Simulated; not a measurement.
Structure: In3P2N as one 6-atom ordering (I-4m2) on the zincblende lattice, at its r2SCAN minimum. The symmetry is I-4m2 (No. 119, tetragonal); a = 3.979 Å, c = 16.624 Å in the conventional setting, 21.93 Å³ an atom. Around N lie 4 In at 2.26 Å; around In lie 2 N at 2.26 Å and 2 P at 2.52 Å; around P lie 4 In at 2.52 Å; around In lie 4 P at 2.52 Å.

```yaml
crystal:
  lattice:
    - [-1.98933, 1.98933, 8.31219]
    - [1.98933, -1.98933, 8.31219]
    - [1.98933, 1.98933, -8.31219]
  atoms:
    - { symbol: N, position: [0.00000, 0.00000, 0.00000] }
    - { symbol: In, position: [0.56445, 0.06445, 0.50000] }
    - { symbol: P, position: [0.65730, 0.65730, 0.00000] }
    - { symbol: In, position: [0.25000, 0.75000, 0.50000] }
    - { symbol: P, position: [0.34270, 0.34270, 0.00000] }
    - { symbol: In, position: [0.93555, 0.43555, 0.50000] }
```

The questions ask for values computed with a PAW code on this geometry. (Calculated; non-magnetic; the phase may be known or hypothetical.)

Problem. What gap does PBE give, and where are the band edges?

Solution. PBE gives no gap: the lowest nominally empty band dips 0.01 eV below the top of the last filled one (its bottom at Γ–M (0.10 of the way from Γ), the top at Γ), so the cell is a metal or semimetal at this level.

Problem. Estimate the gap with PBE+SOC on 10×10×10.

Solution. The PBE+SOC gap is indirect, 0.02 eV (Γ–M (0.20 of the way from Γ) to Γ–M (0.10 of the way from Γ)), below the direct gap of 0.03 eV at Γ–M (0.10 of the way from Γ). (This is within a few times the smearing of 0.02 eV, so the filling near the edges can be smeared.) Least and direct gap differ so little that the kind isn't settled.

Problem. Estimate the gap with r2SCAN on 10×10×10.

Solution. With r2SCAN the gap closes, the bands meeting at Γ.

Problem. What does HSE06 give for the gap (6×6×6 mesh)?

Solution. With HSE06 the gap is 0.27 eV and direct, at Γ.

Problem. What do these levels agree on?

Solution. Direct and least gap lie within 0.04 eV at some levels, so the kind of gap isn't settled.

Only the levels marked +SOC include spin-orbit coupling.

Small gaps with spin-orbit coupling can be splittings of inverted bands, not the fundamental gap; semilocal functionals often invert bands that the real crystal keeps in order.

Timing: 6 timed runs behind this (inputs of 6 atoms) took 18 s to 7.5 min of wall time each (median 52 s), on 4 threads of Arm Neoverse V2. Among them: PBE band structure, 18 s; r2SCAN single point, 28 s; r2SCAN relaxation, 52 s; PBE relaxation, 53 s; HSE06 single point, 7.5 min. Launch command: `dft run input.yaml --threads 4 --pin off --max-ram 6451MiB --backend cpu --events-out ev --progress --plain --runs-dir out`. The times give a sense of scale, and aren't a controlled comparison. The hosts were shared with other jobs. The program was a development build.
